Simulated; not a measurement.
All numbers below come from DFT PBE, scalar-relativistic, plane waves, PAW. Cutoff 420 eV, Γ-centred meshes of about 0.25 Å⁻¹ or finer for metals and 0.3 Å⁻¹ for insulators (2π included), Gaussian smearing. No spin polarisation.

A search over trial structures of SnGe2 gave this relaxed cell.

```yaml
crystal:
  lattice:
    - [4.29229, 0.00000, 0.00000]
    - [-2.14614, 3.71723, 0.00000]
    - [0.00000, 0.00000, 10.53351]
  atoms:
    - { symbol: Sn, position: [0.00000, 0.00000, 0.86360] }
    - { symbol: Sn, position: [0.00000, 0.00000, 0.13640] }
    - { symbol: Ge, position: [0.33333, 0.66667, 0.77339] }
    - { symbol: Ge, position: [0.66667, 0.33333, 0.22661] }
    - { symbol: Ge, position: [0.33333, 0.66667, 0.53630] }
    - { symbol: Ge, position: [0.66667, 0.33333, 0.46370] }
```

Q: Is this structure dynamically stable?

A: As far as tested, yes. The phonons on a 2×2×1 q mesh of the computed 6-atom cell show no imaginary mode. (Phonon run: 12×12×4 k mesh, Gaussian smearing of 0.10 eV.) After random moves of the atoms it relaxes back. The optical modes at Γ run from 40 to 254 cm⁻¹. Sn is surrounded by 3 Ge at 2.65 Å and 1 Sn at 2.87 Å; Ge on its first site has 1 Ge at 2.50 Å and 3 Sn at 2.65 Å; Ge on its second site is surrounded by 4 Ge at 2.50–2.59 Å.

Phonons of metals hang on the k mesh and the smearing.

Wall times, where recorded: PBE cell relaxation (6 atoms), 7.5 min on one thread; PBE phonon run, 24 min on 3 threads. They ran on Intel Xeon at 2.5 GHz (Skylake/Cascade Lake). The times give a sense of scale, and aren't a controlled comparison. The hosts were shared with other jobs. The program was a development build.
